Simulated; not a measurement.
**In3Co: what a guessed cell relaxes into**

Aim: relax a trial structure of In3Co and see where it ends.

Computed with an electronic-structure code (DFT PBE, scalar-relativistic, plane waves, PAW, unless a step's input says otherwise).

1 further run of the same task is left out (it didn't finish).

## (1) Starting point

Symmetry: Fm-3m, No. 225, cubic system. Conventional cell: a = 7.235 Å, b = 7.235 Å, c = 7.235 Å, α = 90.00°, β = 90.00°, γ = 90.00°. In (site symmetry m-3m) is surrounded by 8 In at 3.13 Å. Around In (site symmetry -43m) lie 4 In at 3.13 Å and 4 Co at 3.13 Å. Around Co (site symmetry m-3m) lie 8 In at 3.13 Å.

Coordinates:

```xyz
4
Lattice="0.0000 3.6174 3.6174 3.6174 0.0000 3.6174 3.6174 3.6174 0.0000" Properties=species:S:1:pos:R:3 pbc="T T T"
In    0.0000    0.0000    0.0000
In    1.8087    1.8087    1.8087
In    5.4261    5.4261    5.4261
Co    3.6174    3.6174    3.6174
```

Recipe of the guess: random cell by space group and Wyckoff sites (Fm-3m, No. 225). The dimensions are guesses.

## (2) A first look at the guess

File input.yaml:

```yaml
crystal:
  lattice:
    - [0.0, 3.61738189, 3.61738189]
    - [3.61738189, 0.0, 3.61738189]
    - [3.61738189, 3.61738189, 0.0]
  atoms:
    - { symbol: In, position: [0.0, 0.0, 0.0] }
    - { symbol: In, position: [0.25, 0.25, 0.25] }
    - { symbol: In, position: [0.75, 0.75, 0.75] }
    - { symbol: Co, position: [0.5, 0.5, 0.5], spin: 3.0 }
basis:
  ecutwfc: 420
kpoints:
  mp_grid: { grid: [4, 4, 4] }
hamiltonian:
  xc: pbe
scf:
  occupations: { method: gaussian, width: 0.1 }
  lower_state_search: "off"
output:
  forces: true
  stress: true
  eigenvalues: true
  populations: true
magnetization:
  spin_polarized: true
```

Run with:

```
$ dft run input.yaml --threads 1 --pin off --max-ram 2560MiB --backend cpu --events-out ev --progress --plain --runs-dir out
```

Output, cut to the lines that bear on the results:

```text
Warning: RAYON_NUM_THREADS=1 ignored (pool sized by the plan → 1); use --threads N
[...]
Pseudopotentials: kind: paw
Pseudopotential: In, paw, valence charge 13, recommended cutoff 420 eV (normal), In.paw
Pseudopotential: Co, paw, valence charge 17, recommended cutoff 420 eV (normal), Co.paw
Functional definition: PBE
[...]
Crystal: 4 atoms, lattice volume = 94.670 Å³
Basis set: ecut = 420 eV, 1837 PW (Γ), exchange–correlation on 72×72×72 points (8 copies of the dense FFT grid, shifted against one another)
Bands: 36, of which v1, the nominal top of the filled ones, is band 28 counted from 1 (27 counted from 0)
Symmetry: 48 space group operations
Space group: Fm-3m (ITA 225), of the structure as read, at distance tolerance 4.6e-5 Å
Magnetic group: BNS 225.116 (UNI 1618), of the structure as read, at distance tolerance 4.6e-5 Å
k-points: 8 of 64
[...]
Starting moments: Σ|m| = 3 μB on 1 of 4 sites
[...]
SCF iter   1: F=—  HF=-21920.188422 eV  |F-HF|=—  |Δ(HF+E_count)|=         —  Δρ=2.03e-1 (↑1.72e-2 ↓2.03e-1)  dr2=3.54e1  dr2_m=9.92e0  M=0.713 μB ∫|m|=0.784 μB  β_m=0.30  ethr=3.10e-3  ⟨swp⟩=6.5  Hψ=2289  notcnv=0
[...]
spin=Collinear: Kerker preconditioning applied to the charge; magnetization (m = ρ↑ − ρ↓) channel mixes plain (no charge-response kernel on spin).
[...]
spin=Collinear: Resta preconditioning applied to the charge; magnetization (m = ρ↑ − ρ↓) channel mixes plain (no charge-response kernel on spin).
[...]
SCF iter  20: F=-21917.979529 eV  HF=-21917.979529 eV  |F-HF|=9.75e-9  |Δ(HF+E_count)|=   7.31e-9  Δρ=2.65e-6 (↑1.02e-6 ↓2.65e-6)  dr2=1.05e-8  dr2_m=6.98e-10  M=1.419 μB ∫|m|=1.793 μB  ethr=1.79e-10  ⟨swp⟩=2.0  Hψ=1635  notcnv=0
[...]
SCF converged after 20 iterations
Magnetization: 1.4193 μB (28.7097 up, 27.2903 down)
Absolute magnetization: 1.7915 μB (∫|ρ↑−ρ↓|, with the PAW one-centre terms)
Spin contamination: 0.1093 ħ² per cell (⟨S²⟩ above its minimum at these occupations)
Per-site moments (μB) at R_I (Å): [(-0.020270302489471783, 1.2922571524210285), (-0.024319035634226285, 1.2922571524210285), (-0.024319035634226726, 1.292257152421028), (1.593978650122135, 1.292257152421028)]
Free energy (F): -21917.979529 eV
[...]
E sigma→0 (E₀):  -21917.967414 eV
Entropy (-TS):   -0.024230 eV (-6.058 meV/atom)
Fermi energy:    10.630561 eV
[...]
--- Forces (eV/Å), atoms counted from 1 ---
  atom   1  In    -0.00000000     0.00000000    -0.00000000
  atom   2  In    -0.00000000     0.00000000     0.00000000
  atom   3  In     0.00000000     0.00000000     0.00000000
  atom   4  Co     0.00000000    -0.00000000     0.00000000
[...]
--- Stress (GPa, compression-positive) ---
       -3.087439      -0.000000      -0.000000
       -0.000000      -3.087439       0.000000
       -0.000000      -0.000000      -3.087439
  P = ⅓ Tr σ = -3.0874 GPa (-30.874 kbar)
--- Band table (eV; the first three rows and the last of 16) ---
[...]
--- Löwdin populations: 4 sites ---
  site symbol       q [e]    m [muB]
     0     In     13.1465    -0.0773
     1     In     13.1317    -0.0451
     2     In     13.1317    -0.0451
     3     Co     16.4352     1.6031
  spilling = 0.002767 (of n_electrons = 56.000000)
```

Wall time 23 s (1 thread of Intel Xeon at 2.50GHz (Skylake/Cascade Lake), shared host); peak memory 0.41 GiB.

By site:

```csv
atom,moment in the atom's sphere (μB),Löwdin electrons
In1,-0.02,13.15
In2,-0.02,13.13
In3,-0.02,13.13
Co4,1.59,16.44
```

The Löwdin counts miss 0.15 of the 56 electrons, which the atomic orbitals do not span, so they are no charges.

The probe gives pressure -3.1 GPa, largest force 0.00 eV/Å, gap on this mesh none (metal). A cheap, loose relaxation comes first.

## (3) Coarse relaxation

input.yaml, as its differences from that of step 2:

```diff
@@ -26 +26,6 @@
   spin_polarized: true
+relax:
+  adjacent_minimum: "off"
+  f_tol: 0.04
+  max_steps: 70
+  cell: { stress_tol: 0.4 }
```

Run with:

```
$ dft run input.yaml --threads 1 --pin off --max-ram 2560MiB --backend cpu --events-out ev --progress --plain --runs-dir out
```

Output, cut to the lines that bear on the results:

```text
Warning: RAYON_NUM_THREADS=1 ignored (pool sized by the plan → 1); use --threads N
[...]
Pseudopotentials: kind: paw
Pseudopotential: In, paw, valence charge 13, recommended cutoff 420 eV (normal), In.paw
Pseudopotential: Co, paw, valence charge 17, recommended cutoff 420 eV (normal), Co.paw
Functional definition: PBE
[...]
Crystal: 4 atoms, lattice volume = 94.670 Å³
Basis set: ecut = 420 eV, 1837 PW (Γ), exchange–correlation on 72×72×72 points (8 copies of the dense FFT grid, shifted against one another)
Bands: 36, of which v1, the nominal top of the filled ones, is band 28 counted from 1 (27 counted from 0)
Symmetry: 48 space group operations
Space group: Fm-3m (ITA 225), of the structure as read, at distance tolerance 4.6e-5 Å
Magnetic group: BNS 225.116 (UNI 1618), of the structure as read, at distance tolerance 4.6e-5 Å
k-points: 8 of 64
[...]
Starting moments: Σ|m| = 3 μB on 1 of 4 sites
[...]
  P = ⅓ Tr σ = -0.3500 GPa (-3.500 kbar)
--- Band table (eV; the first three rows and the last of 16) ---
[...]
--- Relaxed structure (2 steps of the walk, 2 accepted, 1 SCFs on fresh bases) ---
  F+E_penalty+E_count = -21918.05611620 eV   max|allowed force component| = 5.898e-17 eV/Å   (the final SCF, on the basis selected at the relaxed cell)
  cell:  # Å, volume = 87.7547 Å³
    - [-8.662132455922502e-34, 3.527065367065725, 3.527065367065725]
    - [3.527065367065725, -2.8024546180925734e-34, 3.527065367065725]
    - [3.527065367065725, 3.527065367065725, 3.3119918213821327e-34]
  atoms:
    - { symbol: In, position: [7.32895508323163e-34, -6.771588465097103e-34, -4.908153801483158e-34] }
    - { symbol: In, position: [0.25, 0.25, 0.25] }
    - { symbol: In, position: [0.75, 0.75, 0.75] }
    - { symbol: Co, position: [0.5, 0.5, 0.5] }
--- Löwdin populations: 4 sites ---
  site symbol       q [e]    m [muB]
     0     In     13.1177    -0.0682
     1     In     13.1207    -0.0328
     2     In     13.1207    -0.0328
     3     Co     16.4723     1.4283
  spilling = 0.003009 (of n_electrons = 56.000000)
```

Run time: 61 s. Hardware: 1 thread of Intel Xeon at 2.50GHz (Skylake/Cascade Lake), shared host; peak memory 0.42 GiB.

Relaxation path:

| step | E - E(step 1) (eV/cell) | largest force component (eV/Å) | pressure (GPa) | volume (Å³) |
| --- | --- | --- | --- | --- |
| 1 | 0.0000 | 0.0000 | -3.09 | 94.67 |
| 2 | -0.0789 | 0.0000 | -0.34 | 87.75 |
| 3 | -0.0766 | 0.0000 | -0.35 | 87.75 |

Step 1 is the start. Step 3 repeats the geometry before it on a plane-wave basis chosen anew for that cell, so its energy need not be comparable with the rows above.

Lengths and angles in the start's conventional setting:

|  | before | after | change |
| --- | --- | --- | --- |
| a (Å) | 7.235 | 7.054 | -2.5 % |
| b (Å) | 7.235 | 7.054 | -2.5 % |
| c (Å) | 7.235 | 7.054 | -2.5 % |
| volume (Å³/atom) | 23.67 | 21.94 | -7.3 % |
| shortest distance (Å) | 3.133 | 3.055 | -2.5 % |
| space group (0.01 Å) | Fm-3m | Fm-3m | same |

The run keeps the 48 symmetry operations of the start, so it could not have lowered the symmetry.

Per atom:

```csv
atom,moment in the atom's sphere (μB),Löwdin electrons
In1,-0.01,13.12
In2,-0.01,13.12
In3,-0.01,13.12
Co4,1.43,16.47
```

The Löwdin counts miss 0.17 of the 56 electrons, which the atomic orbitals do not span, so they are no charges.

## (4) Full relaxation

The end of the coarse run is made exact in the group found at a tolerance of 0.06 Å and reduced to its primitive cell.

File input.yaml:

```yaml
crystal:
  lattice:
    - [0.0, 3.5270653671, 3.5270653671]
    - [3.5270653671, 0.0, 3.5270653671]
    - [3.5270653671, 3.5270653671, 0.0]
  atoms:
    - { symbol: In, position: [0.0, 0.0, 0.0] }
    - { symbol: In, position: [0.25, 0.25, 0.25] }
    - { symbol: In, position: [0.75, 0.75, 0.75] }
    - { symbol: Co, position: [0.5, 0.5, 0.5], spin: 1.57 }
basis:
  ecutwfc: 420
kpoints:
  mp_grid: { grid: [12, 12, 12] }
hamiltonian:
  xc: pbe
scf:
  occupations: { method: gaussian, width: 0.1 }
output:
  forces: true
  stress: true
  eigenvalues: true
  populations: true
magnetization:
  spin_polarized: true
relax:
  adjacent_minimum: "off"
  f_tol: 0.01
  max_steps: 80
  cell: { stress_tol: 0.05 }
```

Run with:

```
$ dft run input.yaml --threads 1 --pin off --max-ram 2560MiB --backend cpu --events-out ev --progress --plain --runs-dir out
```

Output, cut to the lines that bear on the results:

```text
Warning: RAYON_NUM_THREADS=1 ignored (pool sized by the plan → 1); use --threads N
[...]
Pseudopotentials: kind: paw
Pseudopotential: In, paw, valence charge 13, recommended cutoff 420 eV (normal), In.paw
Pseudopotential: Co, paw, valence charge 17, recommended cutoff 420 eV (normal), Co.paw
Functional definition: PBE
[...]
Crystal: 4 atoms, lattice volume = 87.755 Å³
Basis set: ecut = 420 eV, 1687 PW (Γ), exchange–correlation on 72×72×72 points (8 copies of the dense FFT grid, shifted against one another)
Bands: 35, of which v1, the nominal top of the filled ones, is band 28 counted from 1 (27 counted from 0)
Symmetry: 48 space group operations
Space group: Fm-3m (ITA 225), of the structure as read, at distance tolerance 4.4e-5 Å
Magnetic group: BNS 225.116 (UNI 1618), of the structure as read, at distance tolerance 4.4e-5 Å
k-points: 72 of 1728
[...]
Starting moments: Σ|m| = 1.57 μB on 1 of 4 sites
[...]
--- Relaxed structure (2 steps of the walk, 2 accepted, 1 SCFs on fresh bases) ---
  F+E_penalty+E_count = -21917.87850743 eV   max|allowed force component| = 4.626e-17 eV/Å   (the final SCF, on the basis selected at the relaxed cell)
  cell:  # Å, volume = 86.3985 Å³
    - [2.7069163924757825e-35, 3.508800375425286, 3.508800375425286]
    - [3.508800375425286, 7.961518801399361e-36, 3.508800375425286]
    - [3.508800375425286, 3.508800375425286, 8.279979553455335e-35]
  atoms:
    - { symbol: In, position: [-1.948122758398463e-35, -1.5784060305272234e-35, 9.029620084547625e-35] }
    - { symbol: In, position: [0.24999999999999997, 0.24999999999999997, 0.24999999999999997] }
    - { symbol: In, position: [0.7499999999999999, 0.7499999999999999, 0.7499999999999999] }
    - { symbol: Co, position: [0.49999999999999994, 0.49999999999999994, 0.49999999999999994] }
--- Löwdin populations: 4 sites ---
  site symbol       q [e]    m [muB]
     0     In     13.0917    -0.0117
     1     In     13.1305    -0.0019
     2     In     13.1305    -0.0019
     3     Co     16.4759     1.4161
  spilling = 0.003059 (of n_electrons = 56.000000)
```

It took 5.4 min on 1 thread of Intel Xeon at 2.50GHz (Skylake/Cascade Lake), shared host; peak memory 0.65 GiB.

The steps of the relaxation:

```
step  E - E(step 1) (eV/cell)  largest force component (eV/Å)  pressure (GPa)  volume (Å³)
   1                   0.0000                          0.0000           -0.65        87.75
   2                  -0.0031                          0.0000            0.05        86.40
   3                  -0.0026                          0.0000            0.05        86.40
```

Step 1 is the start. Step 3 repeats the geometry before it on a plane-wave basis chosen anew for that cell, so its energy need not be comparable with the rows above.

Lengths and angles in the start's conventional setting:

|  | before | after | change |
| --- | --- | --- | --- |
| a (Å) | 7.054 | 7.018 | -0.5 % |
| b (Å) | 7.054 | 7.018 | -0.5 % |
| c (Å) | 7.054 | 7.018 | -0.5 % |
| volume (Å³/atom) | 21.94 | 21.60 | -1.5 % |
| shortest distance (Å) | 3.055 | 3.039 | -0.5 % |
| space group (0.01 Å) | Fm-3m | Fm-3m | same |

Forces and stress were held to the start's 48 operations: a distortion of lower symmetry was not tested.

Per atom:

```csv
atom,moment in the atom's sphere (μB),Löwdin electrons
In1,0.01,13.09
In2,0.00,13.13
In3,0.00,13.13
Co4,1.44,16.48
```

The Löwdin counts miss 0.17 of the 56 electrons, which the atomic orbitals do not span, so they are no charges.

## (5) Summary of results

```
                              quantity                                                                      value
symmetry at the end (tolerance 0.05 Å)                                                space group Fm-3m (No. 225)
                     conventional cell  a = 7.018 Å, b = 7.018 Å, c = 7.018 Å, α = 90.00°, β = 90.00°, γ = 90.00°
                                volume                                                              21.60 Å³/atom
              energy over the elements                                                              +0.46 eV/atom
                       gap on the mesh                                                               none (metal)
                          total moment                                                               1.39 μB/cell
```

In words: The space group Fm-3m (No. 225) is kept, and the volume per atom shrinks by 8.7 % from the first guess. The formation energy is positive, so the separate elements lie lower. No finished test with a distortion of lower symmetry is shown, so the end may be a saddle point. Other magnetic orders were not searched.
